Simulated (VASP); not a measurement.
Crystal: RuN.

```
Ru N
1.0
     0.00000    2.44744    2.44744
     2.44744    0.00000    2.44744
     2.44744    2.44744    0.00000
Ru N
1 1
Direct
  0.00000 0.00000 0.00000
  0.25000 0.25000 0.25000
```

The cell comes from a database or a generator and needn't be the stable form of this composition.

Base run:

```yaml
Program: VASP 6.6.1
Functional: r2SCAN
Potentials_or_basis: VASP PAW PBE potentials, release 64 (Ru_pv, N)
Cutoff: 520 eV
k_mesh: 7 × 7 × 7
Occupations: gaussian, width 0.05 eV
Spin: collinear spin, ferromagnetic start
Starting_moments: "[1.0, 0.0] μB"
Hubbard_terms: Ru d U = 2 eV
```

Its results: band gap on the k mesh none (metal or under the smearing width); pressure -37.5 GPa; net moment 0.03 μB per cell.

Task: The run is repeated on the same cell with these changes: hubbard terms from Ru d U = 2 eV to Ru d U = 3 eV; further incar settings from ALGO = Normal; EDIFF = 1e-06; NBANDS = 20 to ALGO = Normal; EDIFF = 1e-06. What comes out?

Result: Band gap on the k mesh none (metal or under the smearing width); pressure -36.8 GPa; net moment 0.00 μB per cell.

Caveats: the pressure on the cell as given is tens of GPa; the PAW data sets were made with another functional, which shifts forces and pressure a little.

Of two timed runs behind this (r2SCAN+U single point; inputs of 2 atoms), the shorter needed 69 s of wall time and the longer 2.4 min, on one MPI rank of Intel Xeon Platinum 8375C (Ice Lake). Launch command: `mpirun -np 1 vasp_std > vasp.out`. The hosts were shared with other jobs, which can slow a run.
